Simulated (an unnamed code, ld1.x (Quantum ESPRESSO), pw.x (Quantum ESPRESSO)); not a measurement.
## Equation-of-state test of one ultrasoft potential (bromine)

```json
{"Element": "bromine (Br)", "Generator": "ld1.x (Quantum ESPRESSO) 7.5", "Type": "ultrasoft", "Functional": "LDA (PW92)", "Relativity": "scalar-relativistic", "Frozen core": "[Ar] 3d10", "Valence charge": "7", "Reference configuration": "4s2 4p3 (charge +2)", "Partial waves": "4s (bound): rcut 1.00, rcutus 1.35 bohr; 4s channel at 0.85 Ry: rcut 1.00, rcutus 1.35 bohr; 4p (bound): rcut 1.25, rcutus 1.75 bohr; 4p channel at -0.1 Ry: rcut 1.25, rcutus 1.75 bohr; 4d channel at 0.15 Ry: rcut 1.50, rcutus 1.65 bohr", "Local potential": "all-electron potential smoothed inside 1.35 bohr (lloc = -2)", "Core correction": "Bessel-smoothed model core, default radius (core density twice the valence density)", "Augmentation charge": "PSQ, inside the norm-conserving radii"}
```

Atomic tests: cutoffs needed: 21 Ry and 45 Ry (the cutoffs (Ry, on a coarse ladder) from which the occupation-weighted sum of valence levels, in a spherical-Bessel basis at the reference potential, stays within 10 and 1 mRy of its value at 400 Ry); ghost test: no extra level below or beside the all-electron valence levels (s, p, d, f tested) (spherical-Bessel basis up to 400 Ry, 20 bohr box); configuration tests: test run stopped at test 4 of 9 (negative rho).

Crystal test: diamond Br in pw.x 7.5, no spin, 8³ k-points, Fermi–Dirac smearing 0.01 Ry, cutoffs 55/440 Ry. The lattice is a test structure that the element need not adopt, and mesh and smearing are coarse.

pw.x input:

```
&control
  calculation='scf', prefix='x', pseudo_dir='./', outdir='./tmp', tstress=.true., disk_io='low'
/
&system
  ibrav=0, nat=2, ntyp=1, ecutwfc=55, ecutrho=440, nbnd=15,
  occupations='smearing', smearing='fd', degauss=0.01
/
&electrons
  conv_thr=1e-09, mixing_beta=0.4, electron_maxstep=70
/
ATOMIC_SPECIES
Br 1.0 Br.UPF
CELL_PARAMETERS angstrom
  0.00000000 3.37513580 3.37513580
  3.37513580 0.00000000 3.37513580
  3.37513580 3.37513580 0.00000000
ATOMIC_POSITIONS crystal
Br 0.0000 0.0000 0.0000
Br 0.2500 0.2500 0.2500
K_POINTS automatic
8 8 8 0 0 0
```

```bash
pw.x < Br.scf.in > Br.scf.out
```

Question: How does the run end?

Answer: It converges; the pressure is -0.11 GPa against -0.00 GPa from all-electron LAPW. Atomic configuration tests: test run stopped at test 4 of 9 (negative rho). The log shows:

```
     lattice parameter (alat)  =       9.0200  a.u.
     unit-cell volume          =     518.9199 (a.u.)^3
     number of electrons       =        14.00
     number of Kohn-Sham states=           15
     kinetic-energy cutoff     =      55.0000  Ry
     charge density cutoff     =     440.0000  Ry
     scf convergence threshold =      1.0E-09
     Exchange-correlation= PW
     number of k points=    29  Fermi-Dirac smearing, width (Ry)=  0.0100
     iteration #  1     ecut=    55.00 Ry     beta= 0.40
     total energy              =    -109.00745562 Ry
     estimated scf accuracy    <       1.29129066 Ry
     iteration #  2     ecut=    55.00 Ry     beta= 0.40
     total energy              =    -109.03618124 Ry
     estimated scf accuracy    <       0.12692540 Ry
     iteration #  3     ecut=    55.00 Ry     beta= 0.40
     total energy              =    -109.06365892 Ry
     estimated scf accuracy    <       0.00068339 Ry
     iteration #  4     ecut=    55.00 Ry     beta= 0.40
     total energy              =    -109.06368693 Ry
     estimated scf accuracy    <       0.00009203 Ry
     iteration #  5     ecut=    55.00 Ry     beta= 0.40
     total energy              =    -109.06369121 Ry
     estimated scf accuracy    <       0.00000127 Ry
     iteration #  6     ecut=    55.00 Ry     beta= 0.40
     total energy              =    -109.06369138 Ry
     estimated scf accuracy    <       0.00000041 Ry
     iteration #  7     ecut=    55.00 Ry     beta= 0.40
     the Fermi energy is     0.9489 ev
!    total energy              =    -109.06369144 Ry
     estimated scf accuracy    <          6.7E-10 Ry
     smearing contrib. (-TS)   =      -0.01647511 Ry
     The total energy is F=E-TS. E is the sum of the following terms:
     one-electron contribution =     -10.56449278 Ry
     hartree contribution      =      10.65375297 Ry
     xc contribution           =     -67.75207728 Ry
     ewald contribution        =     -41.38439925 Ry
     convergence has been achieved in   7 iterations
          total   stress  (Ry/bohr**3)                   (kbar)     P=       -1.13
```

Timing: one of the runs behind this took 1.9 s of wall time on one thread of Intel Xeon Platinum 8488C. The machine was shared with other jobs.
